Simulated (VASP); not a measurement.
# GeH in VASP: further runs, part 2 of 2

VASP 6.6.1. Earlier steps stand in the parts before.

## (4) Relaxation of cell and atoms, LDA

Contents of INCAR:

```
SYSTEM = GeH
PREC     = Accurate       ! precision mode
ENCUT    = 600            ! plane-wave cutoff, eV
EDIFF    = 1E-6           ! SCF threshold, eV
ISMEAR   = 0              ! smearing method
SIGMA    = 0.03           ! smearing width, eV
LREAL    = .FALSE.        ! projectors in reciprocal space
LASPH    = .TRUE.         ! aspherical terms in the spheres
NELM     = 80             ! most SCF steps
ALGO     = Normal         ! electronic algorithm
ISIF     = 3              ! what is computed and relaxed
LWAVE    = .FALSE.        ! write WAVECAR
LCHARG   = .FALSE.        ! write CHGCAR
GGA      = CA             ! functional
IBRION   = 2              ! ionic algorithm
NSW      = 90             ! ionic steps
EDIFFG   = -0.01          ! ionic threshold
LATTICE_CONSTRAINTS= .TRUE. .TRUE. .FALSE.
```

Contents of KPOINTS:

```
regular mesh
0
G
  9 9 1
  0 0 0
```

Contents of POSCAR:

```
GeH
1.0
    3.9192000000      0.0000000000      0.0000000000
   -1.9596000000      3.3941267600      0.0000000000
    0.0000000000      0.0000000000     21.8200000000
Ge H
2 2
Direct
    0.3333333300      0.6666666700      0.5183318100
    0.6666666700      0.3333333300      0.4816681900
    0.3333333300      0.6666666700      0.5875343700
    0.6666666700      0.3333333300      0.4124656300
```

Potentials or basis: VASP PAW LDA potentials, release 64 (Ge_d, H).

Run with:

```console
> cat potpaw_LDA.64/Ge_d/POTCAR potpaw_LDA.64/H/POTCAR > POTCAR
> mpirun -np 1 vasp_std > vasp.out
```

OUTCAR:

```text
SYSTEM = GeH
   PREC = Accurate
   ENCUT = 600
   EDIFF = 1E-6
   ISMEAR = 0
   LREAL = .FALSE.
   LASPH = .TRUE.
   NELM = 80
   ISIF = 3
   GGA = CA
   IBRION = 2
   NSW = 90
   EDIFFG = -0.01

 ion  position               nearest neighbor table
   1  0.333  0.667  0.518-   3 1.51   2 2.40   2 2.40   2 2.40
   2  0.667  0.333  0.482-   4 1.51   1 2.40   1 2.40   1 2.40
   3  0.333  0.667  0.588-   1 1.51
   4  0.667  0.333  0.412-   2 1.51

  LATTYP: Found a hexagonal cell.
 ALAT       =     3.9192000000
 C/A-ratio  =     5.5674627475

  Lattice vectors:

 A1 = (   3.9192000000,   0.0000000000,   0.0000000000)
 A2 = (  -1.9596000000,   3.3941267600,   0.0000000000)
 A3 = (   0.0000000000,   0.0000000000,  21.8200000000)

Analysis of symmetry for initial positions (statically):
=====================================================================
 Subroutine PRICEL returns:
 Original cell was already a primitive cell.

 Routine SETGRP: Setting up the symmetry group for a
 hexagonal supercell.

 Subroutine GETGRP returns: Found 12 space group operations
 (whereof 12 operations were pure point group operations)
 out of a pool of 24 trial point group operations.

The static configuration has the point symmetry D_3d.

Analysis of symmetry for dynamics (positions and initial velocities):
=====================================================================
 Subroutine PRICEL returns:
 Original cell was already a primitive cell.

 Routine SETGRP: Setting up the symmetry group for a
 hexagonal supercell.

 Subroutine GETGRP returns: Found 12 space group operations
 (whereof 12 operations were pure point group operations)
 out of a pool of 24 trial point group operations.

The dynamic configuration has the point symmetry D_3d.

 Subroutine INISYM returns: Found 12 space group operations
 (whereof 12 operations are pure point group operations),
[... 95 lines left out ...]
   POTIM  = 0.5000    time-step for ionic-motion
   TEBEG  =    0.0;   TEEND  =   0.0 temperature during run
   PSTRESS=    0.0 pullay stress
   NELECT =      30.0000    total number of electrons
   NUPDOWN=      -1.0000    fix difference up-down
   EMIN   =  10.00;   EMAX   =-10.00  energy-range for DOS
   EFERMI =   0.00;   METHOD = LEGACY
   ISMEAR =     0;   SIGMA  =   0.03  broadening in eV -4-tet -1-fermi 0-gaus
   EFERMI_NEDOS =   21; number of points for ismear=-14 and -15
   IALGO  =     38    algorithm
   IMIX   =      4    mixing-type and parameters
     AMIX     =   0.40;   BMIX     =  1.00
     AMIX_MAG =   1.60;   BMIX_MAG =  1.00
  volume/ion in A,a.u.               =      72.56       489.68
  Fermi-wavevector in a.u.,A,eV,Ry     =   0.768284  1.451846  8.030981  0.590260
  Thomas-Fermi vector in A             =   1.869024
   LORBIT       =      0    0 simple, 1 ext, 2 COOP (PROOUT), +10 PAW based schemes
   GGA     = CA    functional components
   LHFCALC =     F    Hartree Fock is set to
   AEXX    =    0.0000 exact exchange contribution
   IVDW    =     0    specifies the selected vdW correction
   LEPSILON=     F    determine dielectric tensor
   LRPA    =     F    only Hartree local field effects (RPA)
 conjugate gradient relaxation of ions
 non-spin polarized calculation
 Gauss-broadening in eV      SIGMA  =   0.03
  energy-cutoff  :      600.00
  volume of cell :      290.26
 maximum number of plane-waves:      9717
 NGX is ok and might be reduce to    32
   NGX = 15   NGY = 15   NGZ = 87

--------------------------------------- Ionic step        1  -------------------------------------------

 number of electron      29.9999999 magnetization

 Free energy of the ion-electron system (eV)
  ---------------------------------------------------
  ext. energy  EPLUGINS =         0.00000000
  ---------------------------------------------------
  free energy    TOTEN  =       -16.71405363 eV

  energy without entropy =      -16.71405363  energy(sigma->0) =      -16.71405363

------------------------ aborting loop because EDIFF is reached ----------------------------------------

  FORCE on cell =-STRESS in cart. coord.  units (eV):
  Direction    XX          YY          ZZ          XY          YZ          ZX
  --------------------------------------------------------------------------------------
  -------------------------------------------------------------------------------------
  Total        0.4004286      0.4004286      1.1661628      0.0000000      0.0000000     -0.0000000
  in kB        2.2103215      2.2103215      6.4370895      0.0000000      0.0000000     -0.0000000
  external PRESSURE =       3.6192442 kB  Pullay stress =       0.0000000 kB
[... 253 lines left out ...]
--------------------------------------- Ionic step        8  -------------------------------------------

 number of electron      30.0000009 magnetization

 Free energy of the ion-electron system (eV)
  ---------------------------------------------------
  ext. energy  EPLUGINS =         0.00000000
  ---------------------------------------------------
  free energy    TOTEN  =       -16.74473824 eV

  energy without entropy =      -16.74473824  energy(sigma->0) =      -16.74473824

 E-fermi :  -3.3533     XC(G=0):  -2.4474

 val. band max:       -3.5032929054   @ k =   0.0000   0.0000   0.0000
 cond. band min:      -2.2418804273   @ k =   0.0000   0.0000   0.0000
 fundamental gap:      1.2614124781
 Fermi energy:        -3.3533200054

 k-point     1 :       0.0000    0.0000    0.0000
  band No.  band energies     occupation
      1     -27.6981      2.00000
      2     -27.6981      2.00000
      3     -27.6186      2.00000
      4     -27.6186      2.00000
      5     -27.5858      2.00000
      6     -27.5342      2.00000
[... 284 lines left out ...]
  FREE ENERGIE OF THE ION-ELECTRON SYSTEM (eV)
  ---------------------------------------------------
  free  energy   TOTEN  =       -16.7447382403 eV

  energy  without entropy=      -16.7447382403  energy(sigma->0) =      -16.74473824

 reached required accuracy - stopping structural energy minimisation
```

OSZICAR:

```text
N       E                     dE             d eps       ncg     rms          rms(c)
DAV:   1     0.185426213111E+03    0.18543E+03   -0.16210E+04   547   0.192E+03
DAV:   2     0.345236468388E+01   -0.18197E+03   -0.17733E+03   630   0.337E+02
DAV:   3    -0.165115302639E+02   -0.19964E+02   -0.19861E+02   537   0.137E+02
[... 90 lines left out ...]
DAV:   1    -0.167447551426E+02   -0.66447E-04   -0.33469E-02   495   0.173E+00    0.507E-02
DAV:   2    -0.167447547793E+02    0.36333E-06   -0.75751E-04   611   0.368E-01    0.262E-02
DAV:   3    -0.167447383493E+02    0.16430E-04   -0.90577E-05   674   0.102E-01    0.791E-03
DAV:   4    -0.167447380459E+02    0.30341E-06   -0.10992E-05   494   0.360E-02    0.383E-03
DAV:   5    -0.167447382403E+02   -0.19437E-06   -0.65519E-07   302   0.124E-02
   8 F= -.16744738E+02 E0= -.16744738E+02  d E =-.128839E-02
```

CONTCAR:

```text
GeH
   1.00000000000000
     3.9693054765092008    0.0000000000000000    0.0000000000000000
    -1.9846527382546004    3.4375193754290692    0.0000000000000000
     0.0000000000000000    0.0000000000000000   21.8200000000000003
  Ge              H
     2     2
Direct
     0.3333333300000021    0.6666666699999979    0.5167811156915908
     0.6666666699999979    0.3333333300000021    0.4832188843084091
     0.3333333300000021    0.6666666699999979    0.5874422291877968
     0.6666666699999979    0.3333333300000021    0.4125577708122035

  0.00000000E+00  0.00000000E+00  0.00000000E+00
  0.00000000E+00  0.00000000E+00  0.00000000E+00
  0.00000000E+00  0.00000000E+00  0.00000000E+00
  0.00000000E+00  0.00000000E+00  0.00000000E+00
```

It took 4.7 min on 1 thread of Intel Xeon Platinum 8488C (Sapphire Rapids), shared host; peak memory 0.38 GiB.

Results:

| Quantity | Value |
| --- | --- |
| Free energy | -16.7447 eV |
| Relaxed volume | 74.43 Å³/atom |
| Relaxed cell | a = 3.969 Å, b = 3.969 Å, c = 21.820 Å, α = 90.00°, β = 90.00°, γ = 120.00° |
| Space group after relaxing (to 0.05 Å) | P-3m1 (No. 164) |
| Energy gained by relaxing | 7.7 meV/atom |
| Ionic steps | 8 |
| Largest force after relaxing | 0.008 eV/Å |
| Band gap on the k mesh | 1.26 eV, direct |

Forces in eV/Å, atoms in the order of the input:
```
Ge   0.000  0.000 -0.008
Ge   0.000  0.000  0.008
H    0.000  0.000  0.007
H    0.000  0.000 -0.007
```

The path:
| step | energy change (eV) | largest force (eV/Å) | pressure (GPa) | volume (Å³) |
| --- | --- | --- | --- | --- |
| 1 | 0.0000 | 0.7942 | 0.36 | 290.26 |
| 2 | -0.0134 | 0.5360 | 0.00 | 293.07 |
| 3 | -0.0248 | 0.0742 | 0.14 | 291.90 |
| 4 | -0.0290 | 0.0731 | -0.01 | 295.48 |
| 5 | -0.0294 | 0.0727 | -0.08 | 297.13 |
| 6 | -0.0300 | 0.0501 | -0.05 | 297.30 |
| 7 | -0.0306 | 0.0157 | 0.00 | 297.60 |
| 8 | -0.0307 | 0.0080 | 0.00 | 297.72 |

Final structure:
```
Ge H
1.0
     3.96931    0.00000    0.00000
    -1.98465    3.43752    0.00000
     0.00000    0.00000   21.82000
Ge H
2 2
Direct
  0.33333 0.66667 0.51678
  0.66667 0.33333 0.48322
  0.33333 0.66667 0.58744
  0.66667 0.33333 0.41256
```
